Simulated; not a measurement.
# HfTiH₆: from a trial structure to a relaxed crystal

Method: DFT PBE, scalar-relativistic, plane waves, PAW. Cutoff 420 eV, Γ-centred k mesh, Gaussian smearing, no spin polarisation in the final step.

The start puts HfTiH₆ on the sites of a reported ZrTiF6 cell (Fm-3m, No. 225), with Hf in place of Zr, H in place of F, at a guessed volume.

```
CELL_PARAMETERS angstrom
0.00000 3.62156 3.62156
3.62156 0.00000 3.62156
3.62156 3.62156 0.00000
ATOMIC_POSITIONS crystal
Hf 0.00000 0.00000 0.00000
Ti 0.50000 0.50000 0.50000
H 0.24318 0.24318 0.75682
H 0.75682 0.75682 0.24318
H 0.75682 0.24318 0.24318
H 0.24318 0.75682 0.75682
H 0.24318 0.75682 0.24318
H 0.75682 0.24318 0.75682
```

Cell and atoms relax at zero pressure; the relaxation can't lower the symmetry of the start. After a coarse first stage the cell is made exact in the group found at 0.06 Å.

Energies over the elements count from the elements' standard structures at the same level (H₂ as a molecule), with no empirical corrections.

Which crystal results?

It keeps Fm-3m (No. 225). Conventional cell: a = 7.408 Å. Hf is coordinated by 6 H at 1.91 Å; around Ti lie 6 H at 1.80 Å; H has 1 Ti at 1.80 Å and 1 Hf at 1.91 Å.

```xyz
8
Lattice="0.0000 3.7041 3.7041 3.7041 0.0000 3.7041 3.7041 3.7041 0.0000" Properties=species:S:1:pos:R:3 pbc="T T T"
Hf    0.0000    0.0000    0.0000
Ti    3.7041    3.7041    3.7041
H     3.7041    3.7041    1.9064
H     3.7041    3.7041    5.5017
H     1.9064    3.7041    3.7041
H     5.5017    3.7041    3.7041
H     3.7041    1.9064    3.7041
H     3.7041    5.5017    3.7041
```

What are its volume, energy, density and gap?

The volume per atom is 12.71 Å³. The density is 3.80 g/cm³, the energy over the elements is 0.14 eV/atom and the gap on the 10×10×10 mesh is 0 eV (a metal).

The final run used a 10×10×10 mesh on its 8-atom cell and 0.10 eV smearing. For metals, differences of a few meV/atom aren't resolved. Spin–orbit coupling is left out. Symmetry constrained the relaxation, so the result can be a saddle point. The steps took of the order of 50 core-seconds in all.

Cost: 3 runs of about 0.75 core-minutes in all, on Arm Neoverse V1 (shared hosts).